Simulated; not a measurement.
All numbers below come from an electronic-structure code, DFT PBE, scalar-relativistic, plane waves, PAW. All cells share a 420 eV cutoff and Γ-centred k meshes spaced at most about 0.3 Å⁻¹ (about 0.25 or finer for metals, 2π included). No spin polarisation.

Temperature and zero-point effects are left out.

Two forms of TeSe3 were relaxed alike.

A.

```
CELL_PARAMETERS angstrom
6.23474 0.00000 0.00000
-3.11737 5.39944 0.00000
0.00000 0.00000 2.87941
ATOMIC_POSITIONS crystal
Te 0.00000 0.00000 0.00000
Se 0.50000 0.00000 0.00000
Se 0.00000 0.50000 0.00000
Se 0.50000 0.50000 0.00000
```

B.

```
CELL_PARAMETERS angstrom
2.92395 -4.14323 0.00000
2.92395 4.14323 0.00000
0.00000 0.00000 4.14198
ATOMIC_POSITIONS crystal
Te 0.00000 0.00000 0.50000
Se 0.50000 0.50000 0.50000
Se 0.74847 0.25153 0.00000
Se 0.25153 0.74847 0.00000
```

Question: Which would you expect to be lower, and how large is the difference?

Answer: B is lower, by 258 meV/atom. A has space group P6/mmm (No. 191), 24.2 Å³/atom and no gap on its mesh; B has space group Cmmm (No. 65), 25.1 Å³/atom and no gap. Counting Se atoms around Te (those within 1.25 times the shortest such distance or 1.15 times the sum of covalent radii; the shortest distance is added where it is long for a bond), A has Te 6 from 3.1 Å and B has Te 6. A holds Te–Te chains (shortest 2.88 Å); in B the shortest Te–Te distance is 4.14 Å. The lower one is the more open, so pressure narrows the difference. Even the lower one lies +0.13 eV/atom against the reference forms of the elements (uncorrected), so neither is stable at this level. In A, Te is surrounded by 2 Te at 2.88 Å and 6 Se at 3.12 Å; around Se lie 2 Se at 2.88 Å, 4 Se at 3.12 Å and 2 Te at 3.12 Å. In B, Te is surrounded by 6 Se at 2.92–2.94 Å; Se on a site of symmetry mmm is surrounded by 4 Se at 2.92 Å and 2 Te at 2.92 Å; Se on a site of symmetry m2m is surrounded by 4 Se at 2.92 Å and 2 Te at 2.94 Å. Both come from invented guesses.

Spin–orbit coupling, which can matter for Te, is left out. Cells relaxed within their symmetry can be saddle points.
